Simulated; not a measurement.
# LaGa3Cu, settings compared

The command:

```bash
dft run input.yaml --threads 1 --pin off --max-ram 2560MiB --backend cpu --events-out ev --progress --plain --runs-dir out
```

input.yaml:

```yaml
crystal:
  lattice:
    - [5.914011, 0.0, 0.0]
    - [1.44509, 3.972357, 0.0]
    - [0.0, 0.0, 15.402352]
  atoms:
    - { symbol: La, position: [0.959595, 0.999212, 0.224617] }
    - { symbol: Cu, position: [0.020319, 0.508701, 0.063098] }
    - { symbol: Ga, position: [0.312737, 0.855456, 0.036511] }
    - { symbol: Ga, position: [0.445741, 0.311886, 0.172531] }
    - { symbol: Ga, position: [0.634841, 0.680553, 0.140814] }
kpoints:
  mp_grid: { grid: [3, 5, 1], shift: [0.5, 0.5, 0.0] }
magnetization:
  spin_polarized: true
scf:
  occupations: { method: fermi_dirac, width: 0.1171 }
hamiltonian:
  pseudopotentials: { kind: paw }
  xc: r2scan
  hubbard:
    projectors: all-electron-ortho-atomic
    sites: [{ species: Cu, l: d, u_eff: 3.6 }]
basis:
  ecutwfc: 500
output:
  forces: true
  stress: true
  eigenvalues: true
```

Origin of the cell: a slab in vacuum, so it need not be a known compound.

Output of this run (shortened):

```
SCF iter   1: F=—  HF=-24266.273397 eV  Δρ=1.38e-2  dr2=7.25e0  dr2_τ=6.46e-3  dr2_m=0.00e0  M=0.000 μB ∫|m|=0.000 μB
SCF iter   2: F=—  HF=-24265.579246 eV  Δρ=7.69e-3  dr2=4.45e0  dr2_τ=3.22e-3  dr2_m=0.00e0  M=0.000 μB ∫|m|=0.000 μB
SCF iter   3: F=—  HF=-24264.831546 eV  Δρ=1.00e-2  dr2=2.46e0  dr2_τ=4.39e-3  dr2_m=0.00e0  M=0.000 μB ∫|m|=0.000 μB
SCF iter   4: F=—  HF=-24264.773307 eV  Δρ=3.22e-3  dr2=1.39e0  dr2_τ=1.34e-3  dr2_m=0.00e0  M=0.000 μB ∫|m|=0.000 μB
SCF iter   5: F=—  HF=-24260.119735 eV  Δρ=2.72e-2  dr2=7.46e0  dr2_τ=3.42e-2  dr2_m=1.12e0  M=5.526 μB ∫|m|=5.531 μB
[… 24 lines left out …]
SCF iter  30: F=-24264.671222 eV  HF=-24264.671222 eV  Δρ=9.75e-7  dr2=1.32e-9  dr2_τ=1.17e-11  dr2_m=2.91e-9  M=0.305 μB ∫|m|=0.327 μB
SCF iter  31: F=-24264.671222 eV  HF=-24264.671222 eV  Δρ=6.88e-7  dr2=1.18e-9  dr2_τ=5.92e-12  dr2_m=1.14e-9  M=0.305 μB ∫|m|=0.327 μB
SCF iter  32: F=-24264.671222 eV  HF=-24264.671222 eV  Δρ=3.53e-7  dr2=6.84e-10  dr2_τ=2.32e-12  dr2_m=3.17e-10  M=0.305 μB ∫|m|=0.327 μB
SCF iter  33: F=-24264.671222 eV  HF=-24264.671222 eV  Δρ=2.65e-7  dr2=6.31e-10  dr2_τ=2.08e-12  dr2_m=1.54e-10  M=0.305 μB ∫|m|=0.327 μB
SCF iter  34: F=-24264.671222 eV  HF=-24264.671222 eV  Δρ=1.77e-7  dr2=3.61e-10  dr2_τ=1.43e-12  dr2_m=6.12e-11  M=0.305 μB ∫|m|=0.327 μB
SCF 1 converged in 34 iterations: F = -24264.671222 eV  dr2 = 3.61e-10
SCF converged after 34 iterations
Magnetization: 0.3052 μB (34.6526 up, 34.3474 down)
Absolute magnetization: 0.3284 μB (∫|ρ↑−ρ↓|, with the PAW one-centre terms)
Spin contamination: 0.0122 ħ² per cell (⟨S²⟩ above its minimum at these occupations)
Per-site moments (μB) at R_I (Å): [(0.053007, 1.229178), (0.005879, 1.012547), (0.013421, 0.992856), (0.006027, 0.932420), (0.001260, 0.932420)]
Free energy (F): -24264.671222 eV
Harris-Foulkes:  -24264.671222 eV  (|F-HF|=1.82e-10)
Internal energy: -24264.539103 eV  (E = F + TS)
E sigma→0 (E₀):  -24264.605163 eV
Entropy (-TS):   -0.132119 eV (-26.424 meV/atom)
Fermi energy:    0.770590 eV
--- Per-component energies (eV) ---
  E_band       = -1315.080953
  E_kinetic    = 833.776528
  E_local      = -38380.586046  (includes V_loc(G=0)·N_el)
  E_nonlocal   = 1769.574633
  E_hartree    = 18367.433316
  E_xc         = -399.273421
  E_vxc        = -459.559704  (∫ρ·V_xc dr)
  E_hubbard    = 0.292148  (on-site DFT+U / exact-exchange correction)
  E_vhub       = -17.118165  (the Hubbard potential's part of the band-sum identity)
  E_paw        = -13123.838099  (= ΣΔE_a)
  E_vpaw       = -1823.712985  (= ΣTr[D̂ρ^β])
  E_aug_tail   = 0.000024  (compensation charges beyond the density's cutoff)
  E_vtau       = 27.679506  (kinetic-family band-sum trace: ∫τ·v_τ [+ j·A + Jᵃ·Aᵃ] dr)
  E_ewald      = 6670.273620
[… 6 lines left out …]
  atom   2  Cu     0.714122    -0.323342     0.394972
  atom   3  Ga    -1.148274     0.474203    -0.113882
  atom   4  Ga    -2.509067    -0.848059     0.258019
  atom   5  Ga     1.517586     0.885842     0.063728
  max |Σ_I F_I| component: 1.27e-5 eV/Å
--- Stress (GPa, compression-positive) ---
        0.525536       0.459372       0.710385
        0.459372      -1.115781      -0.457210
        0.710385      -0.457210      -0.446719
  P = ⅓ Tr σ = -0.3457 GPa (-3.457 kbar)
Occupation matrices written to <dir>
```

The same input was run again with these changes:

1. `scf.occupations.method` fermi_dirac → cold; `scf.occupations.width` 0.1171 → 0.005
2. `scf.mixing.preconditioner` default → none
3. `basis.ecutwfc` 500 → "36.7 Ry"
4. `scf.algorithm` default → density_mixing; `hamiltonian.pseudopotentials` { kind: paw } → { kind: nc }; `kpoints.mp_grid.grid` [3, 5, 1] → [1, 2, 1]

```json
{"run": "base", "end": "converged", "SCF iterations": "34", "P (GPa)": "-0.35", "max force component (eV/Å)": "2.509", "moment (μB)": "0.31", "ΔE(σ→0) (meV/atom)": "0"}
{"run": "1", "end": "converged", "SCF iterations": "25", "P (GPa)": "-0.34", "max force component (eV/Å)": "2.533", "moment (μB)": "0.74", "ΔE(σ→0) (meV/atom)": "-1.65"}
{"run": "2", "end": "converged", "SCF iterations": "31", "P (GPa)": "-0.35", "max force component (eV/Å)": "2.509", "moment (μB)": "0.31", "ΔE(σ→0) (meV/atom)": "0.00"}
{"run": "3", "end": "converged", "SCF iterations": "34", "P (GPa)": "-0.35", "max force component (eV/Å)": "2.509", "moment (μB)": "0.31", "ΔE(σ→0) (meV/atom)": "0.02"}
{"run": "4", "end": "converged", "SCF iterations": "27", "P (GPa)": "-1.58", "max force component (eV/Å)": "2.114", "moment (μB)": "0.87", "ΔE(σ→0) (meV/atom)": "–"}
```

Energies are compared only where functional, datasets, charge and starting cell are the same.

Not properties of the system: run 4 (too coarse or loose: `kpoints.mp_grid.grid` = [1, 2, 1]).

Caveats of the base run: no dipole correction across the slab; no spin-orbit coupling, though heavy elements are present; one start, so the magnetic state may not be the lowest; spin is on but no moment was typed; stress and pressure are means over slab and vacuum; the k mesh is coarse if the cell is a metal.

Run 3: the cutoff lies below the datasets' advice.
Run 4: the cutoff lies below the datasets' advice.

The base run took 130 s of wall time on 1 CPU thread(s) of a shared host, from the program's own first density.
